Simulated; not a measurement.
Cu Kα1 powder pattern (kinematic, no thermal factors).
2θ (°) (relative intensity): 22.19 (1), 23.55 (3), 27.27 (100), 35.43 (1), 39.78 (2), 45.27 (24), 45.28 (48), 46.03 (1), 53.65 (29), 53.68 (14), 65.95 (8), 65.99 (3), 72.76 (6), 72.78 (11), 83.62 (15), 83.64 (7), 89.99 (7)

The pattern is computed from a structure relaxed with DFT PBE, scalar-relativistic, plane waves, PAW. No spin polarisation. Its elements are S, Se, Zn.

Q: Give the structure.

A: Zn4Se3S.
Space group P-4m2 (No. 115). a = 4.003 Å, b = 4.003 Å, c = 11.316 Å, α = 90.00°, β = 90.00°, γ = 90.00°
| atom | site | symmetry | x | y | z |
| --- | --- | --- | --- | --- | --- |
| Zn | 2g | 2mm. | 0.5000 | 0.0000 | 0.8848 |
| Zn | 2g | 2mm. | 0.5000 | 0.0000 | 0.3716 |
| Se | 2f | 2mm. | 0.5000 | 0.5000 | 0.2434 |
| Se | 1d | -4m2 | 0.0000 | 0.0000 | 0.5000 |
| S | 1a | -4m2 | 0.0000 | 0.0000 | 0.0000 |

A pattern alone doesn't exclude other cells with like lines; this is the one computed.

The structure comes from a generated guess; another structure or a mixture of phases may lie lower.

Wall-clock times with 8 atoms in the input, where recorded: PBE cell relaxation, 6.9 min; PBE single point, 11 min. They ran on one thread of AMD EPYC (Zen 3). Each time covers all that its run computed. The hosts were shared, so the times are rough. The program was a development build.
